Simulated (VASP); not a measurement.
The system is Li3Sb.

```xyz
4
Lattice="0.0000 3.2717 3.2717 3.2717 0.0000 3.2717 3.2717 3.2717 0.0000" Properties=species:S:1:pos:R:3 pbc="T T T"
Li    1.6358    1.6358    1.6358
Li    4.9075    4.9075    4.9075
Li    3.2717    3.2717    3.2717
Sb    0.0000    0.0000    0.0000
```

The cell was built by a generator and needn't be a form met in nature.

Base run:

```yaml
Program: VASP 6.6.1
Functional: r2SCAN
Potentials_or_basis: VASP PAW PBE potentials, release 64 (Li_sv, Sb)
Cutoff: 520 eV
k_mesh: 6 × 6 × 6
Occupations: gaussian, width 0.01 eV
Spin: no spin polarisation
```

Its results: band gap on the k mesh 1.15 eV, indirect (least direct gap 3.13 eV).

The run is repeated on the same cell with these changes: functional from r2SCAN to PBE. What comes out?

Band gap on the k mesh 0.72 eV, indirect (least direct gap 2.33 eV).

r2SCAN gives the wider gap, since meta-GGAs in the generalised Kohn-Sham scheme recover part of the derivative discontinuity.

Caveats: spin-orbit coupling is left out, which moves the levels of the heavy elements.

A k mesh can miss the band edges.

Wall time of the runs with 4 atoms in the input: PBE single point, 16 s; r2SCAN single point, 75 s. They ran on one MPI rank of AMD EPYC 9R45 (Zen 5). Launch command: `mpirun -np 1 vasp_std > vasp.out`. Each time covers all that its run computed. The hosts were shared, so the times are rough.
